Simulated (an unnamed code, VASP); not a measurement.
# Al: VASP beside the unnamed code

Contents of POSCAR:

```
Al
1.0
    0.0000000000      2.8194727963      2.8194727963
    2.8194727963      0.0000000000      2.8194727963
    2.8194727963      2.8194727963      0.0000000000
Al
2
Direct
    0.1250000000      0.1250000000      0.1250000000
    0.8750000000      0.8750000000      0.8750000000
```

The input INCAR.step1:

```
SYSTEM = Al
ALGO = Normal
EDIFF = 1E-4
ENCUT = 600
GGA = PE
ISMEAR = -1
LASPH = .TRUE.
LCHARG = .FALSE.
LREAL = .FALSE.
LWAVE = .TRUE.
NELM = 100
PREC = Accurate
SIGMA = 0.1
```

The input INCAR.step2:

```
SYSTEM = Al
ALGO = Normal
EDIFF = 1E-6
EDIFFG = -0.01
ENCUT = 600
IBRION = 2
ISIF = 3
ISMEAR = -1
ISTART = 1
LASPH = .TRUE.
LCHARG = .FALSE.
LMIXTAU = .TRUE.
LREAL = .FALSE.
LWAVE = .FALSE.
METAGGA = R2SCAN
NELM = 100
NSW = 80
PREC = Accurate
SIGMA = 0.1
```

KPOINTS

```
k-points
0
G
  10 10 10
  0 0 0
```

Input for the unnamed code:

```yaml
crystal:
  lattice:
    - [0.0, 2.8194727963, 2.8194727963]
    - [2.8194727963, 0.0, 2.8194727963]
    - [2.8194727963, 2.8194727963, 0.0]
  atoms:
    - { symbol: Al, position: [0.125, 0.125, 0.125] }
    - { symbol: Al, position: [0.875, 0.875, 0.875] }
hamiltonian:
  xc: r2scan
  pseudopotentials:
    kind: paw
    paw:
      Al: "pseudopotentials/Al.paw"
basis:
  ecutwfc: 500
  fft_grid_basis: typed
kpoints:
  mp_grid: { grid: [10, 10, 10], shift: [0, 0, 0] }
magnetization:
  spin_polarized: false
scf:
  occupations: { method: fermi_dirac, width: 0.1 }
relax:
  max_steps: 60
  f_tol: 0.01
  cell: {}
```

The cell was built by a generator and needn't be a form met in nature.

Alike in both runs: task relaxation of cell and atoms; functional r2SCAN; k mesh 10 × 10 × 10; occupations fermi-dirac, width 0.1 eV; no spin polarisation.

|  | VASP | unnamed code |
| --- | --- | --- |
| version | VASP 6.6.1 | unnamed code |
| potentials or method | VASP PAW PBE potentials, release 64 (Al) | plane waves (500 eV) with PAW, scalar-relativistic |
| plane-wave cutoff (eV) | 600 | 500 |
| valence electrons in the cell | 6 | 6 |

The unnamed code gave:

| Item | Value |
| --- | --- |
| relaxed volume (Å³/atom) | 27.37 |
| relaxed cell length with the largest relative difference (Å) | 4.262 |
| energy change over the relaxation (meV/atom) | -158 |

Question: Which values does VASP return?

Answer: Relaxed volume (Å³/atom): 27.28; relaxed cell length with the largest relative difference (Å): 4.257; energy change over the relaxation (meV/atom): -153.

Caveats: the volume moved by over 15 % (VASP); the PAW data sets were made with another functional, which shifts forces and pressure a little (VASP).

Cost of the runs:

- unnamed code: 22 s of wall time on 1 thread of an Intel Xeon Platinum 8259CL (Skylake/Cascade Lake), started by `dft run input.yaml --threads 1 --pin off --max-ram 3584MiB --backend cpu --events-out ev --progress --plain --runs-dir out`.

Each run was timed once on a host shared with other jobs, which can slow it. The unnamed code's time covers its whole relaxation, of 6 steps. The unnamed code was a development build.
